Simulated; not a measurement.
# MgBeS3 (P3m1) at 3 levels of theory

One geometry, relaxed with PBE; plane waves with PAW potentials, scalar-relativistic. No spin polarisation. Gaps are the least over mesh and band path; pressure is positive in compression, and isn't given for hybrids.

```cif
data_structure
_symmetry_space_group_name_H-M 'P 1'
_symmetry_Int_Tables_number 1
_cell_length_a 3.7459
_cell_length_b 3.7459
_cell_length_c 7.4588
_cell_angle_alpha 90.000
_cell_angle_beta 90.000
_cell_angle_gamma 120.000
_cell_volume 90.64
loop_
_atom_site_label
_atom_site_type_symbol
_atom_site_fract_x
_atom_site_fract_y
_atom_site_fract_z
_atom_site_occupancy
Mg1 Mg 0.66667 0.33333 0.20897 1
Be1 Be 0.33333 0.66667 0.64499 1
S1 S 0.33333 0.66667 0.37918 1
S2 S 0.00000 0.00000 0.02011 1
S3 S 0.00000 0.00000 0.73675 1
```

| level | cutoff (eV) | k mesh | gap (eV) | pressure (GPa) |
| --- | --- | --- | --- | --- |
| PBE | 420 | 12×12×4 | 1.44 | 0.0 |

Q: What comes out on the same cell with r2SCAN, HSE06?

A:
| level | cutoff (eV) | k mesh | gap (eV) | pressure (GPa) |
| --- | --- | --- | --- | --- |
| r2SCAN | 500 | 12×12×4 | 1.81 | -1.1 |
| HSE06 | 420 | 6×6×4 | 2.52 | - |

It was reached by relaxing an invented guess, and it needn't be the stable form of this composition.

Wall times with 5 atoms in the input, where recorded: PBE cell relaxation (2 runs), 12 to 53 s each; PBE single point, 94 s; r2SCAN single point, 2.1 min; HSE06 single point, 14 min. They ran on one thread of Intel Xeon Platinum 8488C (Sapphire Rapids). The times give a sense of scale, and aren't a controlled comparison. The hosts were shared, and the program was a development build.
